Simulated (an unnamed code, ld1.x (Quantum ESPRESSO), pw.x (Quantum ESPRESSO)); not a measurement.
**Equation-of-state test of one RRKJ potential (molybdenum (Mo))**

Mo, norm-conserving RRKJ (Kleinman–Bylander form), made with ld1.x (Quantum ESPRESSO) 7.5 (PBE, scalar-relativistic). Core [Kr], reference 4d5 5s0.75 5p0.25. Waves: 5p (bound): rc 4.20 bohr; 4d (bound): rc 1.70 bohr; 5s (bound): rc 2.30 bohr. Local part: the s channel. Core correction: a·sin(br)/r model core inside 0.95 bohr.

Crystal test: diamond Mo in pw.x 7.5, no spin, 8³ k-points, Fermi–Dirac smearing 0.01 Ry, cutoffs 55/220 Ry. The reference is all-electron LAPW (unnamed code) with the same functional, mesh and smearing; V0 and B0 come from Birch–Murnaghan fits to the pressures at five volumes. Errors are pseudo minus all-electron; Δ is the rms difference of the E(V) curves that follow from these fits, minima aligned, over ±6 % about the mean V0. Mesh and smearing are coarse, so the numbers serve the comparison and aren't converged zero-temperature values; the lattice is a test structure that the element need not adopt.

All-electron: a0 = 5.694 Å (V0 = 23.08 Å³/atom), B0 = 104.7 GPa.

Question: How far does the potential miss the all-electron equation of state?

Answer: mean pressure error (GPa): +3.32; a0 (Å): 5.752; a0 error (%): +1.02; B0 error (%): -2.5; Δ (meV/atom): 16.1. The largest radius (4.20 bohr) exceeds half the bond length (2.33 bohr), so the spheres overlap, which is one possible source of error among others. This is a poor potential for the solid.

```json
{"V (Å³/atom)": "21.928", "P all-electron (GPa)": "5.94", "P pseudo (GPa)": "9.80"}
{"V (Å³/atom)": "22.505", "P all-electron (GPa)": "2.77", "P pseudo (GPa)": "6.34"}
{"V (Å³/atom)": "23.082", "P all-electron (GPa)": "-0.01", "P pseudo (GPa)": "3.29"}
{"V (Å³/atom)": "23.659", "P all-electron (GPa)": "-2.47", "P pseudo (GPa)": "0.58"}
{"V (Å³/atom)": "24.236", "P all-electron (GPa)": "-4.64", "P pseudo (GPa)": "-1.81"}
```

Question: At the middle volume, how do free energy and pressure move when the wave cutoff is lowered (ecutrho kept at four times it)?

Answer:

```tsv
cutoff (Ry)	shift of F (meV/atom)	shift of P (GPa)
25	+2011.7	-56.54
33	+225.6	-10.75
44	+1.9	-0.24
```

The run at the middle volume (29 k-points, 10 iterations) took about 13 s on one core of a shared host (Neoverse-V1, 32 threads, 247 GiB, load 19).
